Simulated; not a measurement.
Al5InSb6: rattling a relaxed structure

The structure comes from a generated guess, relaxed at this level; another structure or a mixture of phases may lie lower.

Level of theory: DFT PBE, scalar-relativistic, plane waves, PAW. Settings: cutoff 420 eV, Γ-centred mesh 6×6×2 on the computed 12-atom cell, Gaussian smearing of 0.02 eV; no spin polarisation.

The cell below (12 atoms, space group P-4m2 (No. 115)) is relaxed within its symmetry.

```cif
data_structure
_symmetry_space_group_name_H-M 'P 1'
_symmetry_Int_Tables_number 1
_cell_length_a 4.4500
_cell_length_b 4.4500
_cell_length_c 18.8566
_cell_angle_alpha 90.000
_cell_angle_beta 90.000
_cell_angle_gamma 90.000
_cell_volume 373.41
loop_
_atom_site_label
_atom_site_type_symbol
_atom_site_fract_x
_atom_site_fract_y
_atom_site_fract_z
_atom_site_occupancy
Al1 Al 0.00000 0.00000 0.82656 1
Al2 Al 0.50000 0.50000 0.66319 1
Al3 Al 0.00000 0.00000 0.50000 1
Al4 Al 0.50000 0.50000 0.33681 1
Al5 Al 0.00000 0.00000 0.17344 1
In1 In 0.50000 0.50000 0.00000 1
Sb1 Sb 0.50000 0.00000 0.74483 1
Sb2 Sb 0.00000 0.50000 0.58159 1
Sb3 Sb 0.50000 0.00000 0.41841 1
Sb4 Sb 0.00000 0.50000 0.25517 1
Sb5 Sb 0.50000 0.00000 0.09279 1
Sb6 Sb 0.00000 0.50000 0.90721 1
```

For the test it was strained at random (σ = 1.5 % a component), the atoms were moved at random (σ = 0.15 Å), and all was relaxed again on a coarse 4×4×1 mesh (in the run’s order of axes) with 0.10 eV smearing, with no symmetry imposed.

Spin–orbit coupling, which can matter for Sb, is left out.

Task: What happens?

Result: It returns, within 1 meV/atom of the unmoved cell on that mesh and with the same symmetry when read at 0.1 Å. So it is stable against the distortions that fit this cell and that this random move excites. Modes that don't fit the cell aren't tested.

Wall-clock times with 12 atoms in the input, where recorded: PBE single point, 12 s; PBE cell relaxation (2 runs), 2.3 to 3.6 min each. They ran on one thread of Intel Xeon Platinum 8259CL (Skylake/Cascade Lake). Launch command: `dft run input.yaml --threads 1 --pin off --max-ram 2560MiB --backend cpu --events-out ev --progress --plain --runs-dir out`. The times give a sense of scale, and aren't a controlled comparison. The hosts were shared with other jobs. The program was a development build.
